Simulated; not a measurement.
Al3Sb2P as one 6-atom ordering (Imm2) on the zincblende lattice: a relaxation of cell and atoms (r2SCAN). The starting cell comes from a relaxation with PBE.

```yaml
crystal:
  lattice:
    - [-2.1125133231, 6.3404501693, 2.9862170216]
    - [2.1125133231, -6.3404501693, 2.9862170216]
    - [2.1125133231, 6.3404501693, -2.9862170216]
  atoms:
    - { symbol: P, position: [0.0031595078, 0.0031595078, 0.0] }
    - { symbol: Al, position: [0.2162638348, 0.7162638348, 0.5] }
    - { symbol: Sb, position: [0.3330322943, -0.0021872975, 0.3352195919] }
    - { symbol: Al, position: [0.6147665151, 0.7674756262, 0.8472908889] }
    - { symbol: Sb, position: [0.6625931106, -0.0021872975, 0.6647804081] }
    - { symbol: Al, position: [0.9201847373, 0.7674756262, 0.1527091111] }
kpoints:
  mp_grid: { grid: [6, 6, 6] }
hamiltonian:
  xc: r2scan
scf:
  occupations: { method: fermi_dirac, width: 0.02 }
relax:
  f_tol: 0.005
  cell: {}
output:
  write_density: true
  write_potential: true
  elf: true
  volumetric_format: npy
```

The trajectory has 6 recorded frames, each with positions in Å and forces in eV/Å. Some frames, the last among them, repeat a geometry solved again on a basis re-selected at its cell; pressure is positive in compression.

Step 1: energy 0.0 meV/atom from step 1, largest force component 0.061 eV/Å, pressure -1.26 GPa
```xyz
6
Lattice="-2.1125 6.3404 2.9862 2.1125 -6.3404 2.9862 2.1125 6.3404 -2.9862" Properties=species:S:1:pos:R:3:forces:R:3 pbc="T T T"
P     0.0000    0.0000    0.0189    0.0000    0.0000   -0.0383
Al    2.1125    0.0000    1.2916    0.0000    0.0000    0.0610
Sb    0.0000    4.2509   -0.0131    0.0000    0.0138    0.0165
Al    2.1125    4.4040    1.5975    0.0000   -0.0304   -0.0278
Sb    0.0000    8.4300   -0.0131    0.0000   -0.0138    0.0165
Al    0.0000    1.9365    4.5837    0.0000    0.0304   -0.0278
```

Step 2: energy -0.6 meV/atom from step 1, largest force component 0.214 eV/Å, pressure +0.85 GPa
```xyz
6
Lattice="-2.0933 6.2697 2.9516 2.0933 -6.2697 2.9516 2.0933 6.2697 -2.9516" Properties=species:S:1:pos:R:3:forces:R:3 pbc="T T T"
P     0.0000    0.0000    0.0158    0.0000    0.0000    0.0089
Al    2.0933    0.0000    1.2963    0.0000    0.0000   -0.2144
Sb    0.0000    4.2021   -0.0106    0.0000   -0.0098   -0.0153
Al    2.0933    4.3388    1.5682    0.0000    0.1306    0.1181
Sb    0.0000    8.3373   -0.0106    0.0000    0.0098   -0.0153
Al    0.0000    1.9309    4.5197    0.0000   -0.1306    0.1181
```

Step 3: energy -2.2 meV/atom from step 1, largest force component 0.018 eV/Å, pressure -0.01 GPa
```xyz
6
Lattice="-2.0987 6.2999 2.9653 2.0987 -6.2999 2.9653 2.0987 6.2999 -2.9653" Properties=species:S:1:pos:R:3:forces:R:3 pbc="T T T"
P     0.0000    0.0000    0.0167    0.0000    0.0000   -0.0015
Al    2.0987    0.0000    1.2817    0.0000    0.0000    0.0182
Sb    0.0000    4.2272   -0.0125    0.0000   -0.0109    0.0039
Al    2.0987    4.3705    1.5872    0.0000   -0.0057   -0.0122
Sb    0.0000    8.3725   -0.0125    0.0000    0.0109    0.0039
Al    0.0000    1.9294    4.5525    0.0000    0.0057   -0.0122
```

Step 4: energy -2.2 meV/atom from step 1, largest force component 0.008 eV/Å, pressure -0.01 GPa
```xyz
6
Lattice="-2.0994 6.2996 2.9647 2.0994 -6.2996 2.9647 2.0994 6.2996 -2.9647" Properties=species:S:1:pos:R:3:forces:R:3 pbc="T T T"
P     0.0000    0.0000    0.0178    0.0000    0.0000   -0.0047
Al    2.0994    0.0000    1.2849    0.0000    0.0000    0.0003
Sb    0.0000    4.2236   -0.0126    0.0000    0.0077    0.0017
Al    2.0994    4.3715    1.5847    0.0000    0.0012    0.0004
Sb    0.0000    8.3755   -0.0126    0.0000   -0.0077    0.0017
Al    0.0000    1.9281    4.5494    0.0000   -0.0012    0.0004
```

Step 5: energy -2.2 meV/atom from step 1, largest force component 0.000 eV/Å, pressure 0.00 GPa
```xyz
6
Lattice="-2.0993 6.2987 2.9649 2.0993 -6.2987 2.9649 2.0993 6.2987 -2.9649" Properties=species:S:1:pos:R:3:forces:R:3 pbc="T T T"
P     0.0000    0.0000    0.0172    0.0000    0.0000    0.0005
Al    2.0993    0.0000    1.2843    0.0000    0.0000   -0.0005
Sb    0.0000    4.2241   -0.0122    0.0000    0.0000    0.0003
Al    2.0993    4.3703    1.5851    0.0000    0.0001   -0.0003
Sb    0.0000    8.3732   -0.0122    0.0000    0.0000    0.0003
Al    0.0000    1.9284    4.5500    0.0000   -0.0001   -0.0003
```

Step 6: energy -2.2 meV/atom from step 1, largest force component 0.000 eV/Å, pressure 0.00 GPa
```xyz
6
Lattice="-2.0993 6.2987 2.9649 2.0993 -6.2987 2.9649 2.0993 6.2987 -2.9649" Properties=species:S:1:pos:R:3:forces:R:3 pbc="T T T"
P     0.0000    0.0000    0.0172    0.0000    0.0000    0.0005
Al    2.0993    0.0000    1.2843    0.0000    0.0000   -0.0005
Sb    0.0000    4.2241   -0.0122    0.0000    0.0000    0.0003
Al    2.0993    4.3703    1.5851    0.0000    0.0001   -0.0003
Sb    0.0000    8.3732   -0.0122    0.0000    0.0000    0.0003
Al    0.0000    1.9284    4.5500    0.0000   -0.0001   -0.0003
```

The walk took 5 steps, besides SCFs solved again on a fresh basis, and changed the volume by -2.0 %. The last SCF, on a fresh basis, lies 2.2 meV an atom below the first. At the end: the symmetry is Imm2 (No. 44, orthorhombic); conventional cell a = 4.199 Å, b = 12.597 Å, c = 5.930 Å, 26.14 Å³ an atom. P has 4 Al at 2.38–2.45 Å; Al has 2 P at 2.45 Å and 2 Sb at 2.66 Å; Sb has 4 Al at 2.64–2.67 Å; Al has 1 P at 2.38 Å and 3 Sb at 2.64–2.67 Å.

Run as `dft run input.yaml --threads 4 --pin off --max-ram 6451MiB --backend cpu --events-out ev --progress --plain --runs-dir out`. Wall time 59 s on 4 threads of Arm Neoverse V1 (shared host); peak host memory 0.85 GiB.

(Calculated; spin-unpolarised; the phase may be known or hypothetical.)
